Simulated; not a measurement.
Input and output of a band-structure calculation on SnS in the rocksalt structure (a PAW code, PBE). The cell was relaxed beforehand with r2SCAN.

The input:
```yaml
crystal:
  lattice:
    - [0.0, 2.9035646081, 2.9035646081]
    - [2.9035646081, 0.0, 2.9035646081]
    - [2.9035646081, 2.9035646081, 0.0]
  atoms:
    - { symbol: Sn, position: [0.0, 0.0, 0.0] }
    - { symbol: S, position: [0.5, 0.5, 0.5] }
kpoints:
  mp_grid: { grid: [8, 8, 8] }
  band_path:
    path:
      - [[0.0, 0.0, 0.0], [0.5, 4.277490259877e-35, 0.5], [0.625, 0.25, 0.625]]
      - [[0.375, 0.375, 0.75], [0.0, 0.0, 0.0], [0.5, 0.5, 0.5], [0.5, 0.25, 0.75], [0.5, 4.277490259877e-35, 0.5]]
    npoints: 10
hamiltonian:
  xc: pbe
scf:
  occupations: { method: fermi_dirac, width: 0.02 }
  n_extra_bands: 4
output:
  forces: true
  stress: true
  eigenvalues: true
```

Run as `dft run input.yaml --threads 2 --pin off --max-ram 2211MiB --backend cpu --events-out ev --progress --plain --runs-dir out`. It took 1.1 s on 2 threads of Arm Neoverse V2, on a shared host; peak host memory 0.28 GiB.

The output, standing remarks left out:
```
scf.n_extra_bands = 4 over 10 filled bands (N_el = 20.0): the run solves 14 bands
Pseudopotential: Sn, paw, valence charge 14, recommended cutoff 420 eV (normal)
Pseudopotential: S, paw, valence charge 6, recommended cutoff 420 eV (normal)
Functional definition: PBE
  parameter kappa = 0.804
  parameter beta = 0.06672455060314922
  exchange = pbe_x(kappa = kappa, mu = beta*pi^2/3)
  correlation = pbe_c(beta = beta)
Crystal: 2 atoms, lattice volume = 48.958 Å³
Basis set: ecut = 420 eV, 941 PW (Γ)
Symmetry: 48 space group operations
Space group: Fm-3m (ITA 225)
k-points: 29 of 512
preconditioner: auto → none  [insulator: Δε(μ)=0.615 eV  σ=0.020 eV  ℏωp=23.7 eV]
NSCF: frozen V_eff on 62 k-points
SCF converged after 6 iterations
Free energy (F): -6927.099011 eV
Fermi energy:    8.930632 eV
--- Stress (GPa, compression-positive) ---
        1.084317       0.000000       0.000000
        0.000000       1.084317       0.000000
        0.000000       0.000000       1.084317
  P = ⅓ Tr σ = 1.0843 GPa (10.843 kbar)
```

Levels along the path, in eV from the valence top (v1 is the last filled band, c1 the first empty one):
```
point  distance (1/Å)     v3     v2     v1    c1    c2    c3
    Γ            0.00  -2.73  -2.73  -2.73  4.67  4.67  4.67
    ·            0.22  -2.88  -2.88  -1.95  3.04  4.39  4.39
    ·            0.43  -3.26  -3.26  -1.30  1.57  4.25  4.34
    ·            0.65  -3.68  -3.68  -2.85  2.79  3.50  4.65
    ·            0.87  -4.65  -3.99  -3.99  3.04  4.53  5.08
    X            1.08  -5.97  -4.11  -4.11  2.89  5.30  5.30
    ·            1.16  -5.96  -4.09  -4.01  2.93  5.19  5.25
    ·            1.23  -5.90  -4.03  -3.76  3.05  4.90  5.13
    ·            1.31  -5.82  -3.93  -3.44  3.16  4.49  5.05
    ·            1.39  -5.70  -3.80  -3.08  3.15  4.03  4.97
    U            1.46  -5.55  -3.64  -2.71  2.95  3.56  4.79
    K            1.46  -5.55  -3.64  -2.71  2.95  3.56  4.79
    ·            1.58  -5.27  -3.35  -2.14  2.43  2.88  4.48
    ·            1.81  -4.57  -2.72  -0.94  1.22  1.89  3.93
    ·            2.04  -3.79  -2.39  -0.48  1.00  1.84  3.67
    ·            2.27  -3.13  -2.51  -1.52  2.57  2.87  3.92
    ·            2.50  -2.77  -2.70  -2.53  4.26  4.33  4.52
    Γ            2.61  -2.73  -2.73  -2.73  4.67  4.67  4.67
    ·            2.71  -2.73  -2.73  -2.61  4.42  4.48  4.48
    ·            2.89  -2.70  -2.70  -1.95  3.29  3.53  3.53
    ·            3.08  -2.65  -2.65  -1.24  2.15  2.54  2.54
    ·            3.27  -2.58  -2.58  -0.66  1.25  1.78  1.78
    ·            3.46  -2.52  -2.52  -0.22  0.61  1.36  1.36
    L            3.55  -2.51  -2.51  -0.13  0.49  1.31  1.31
    ·            3.63  -2.65  -2.55   0.00  0.18  1.37  1.65
    ·            3.78  -3.38  -2.88  -0.67  0.57  1.89  2.81
    ·            3.93  -4.19  -3.60  -1.08  1.02  2.89  3.74
    ·            4.08  -4.80  -4.45  -1.20  1.36  3.82  4.18
    ·            4.24  -5.14  -5.08  -1.21  1.58  4.25  4.28
    W            4.31  -5.18  -5.18  -1.21  1.61  4.28  4.28
    ·            4.37  -5.32  -5.04  -1.32  1.74  4.10  4.46
    ·            4.48  -5.57  -4.74  -1.97  2.50  3.73  4.78
    ·            4.58  -5.76  -4.47  -2.78  3.38  3.53  5.05
    ·            4.69  -5.90  -4.25  -3.52  3.08  4.52  5.25
    ·            4.80  -5.96  -4.12  -4.03  2.91  5.20  5.32
    X            4.86  -5.97  -4.11  -4.11  2.89  5.30  5.30
```

The PBE gap is direct at L–W (0.10 of the way from L): 0.18 eV. Edges are sought over the mesh and the listed points. The mean pressure is +1.08 GPa (compression positive), so PBE would enlarge the cell's volume.

No spin polarisation and no zero-point or thermal motion; the cell was built from a prototype and may be hypothetical.

Spin-orbit coupling is left out.
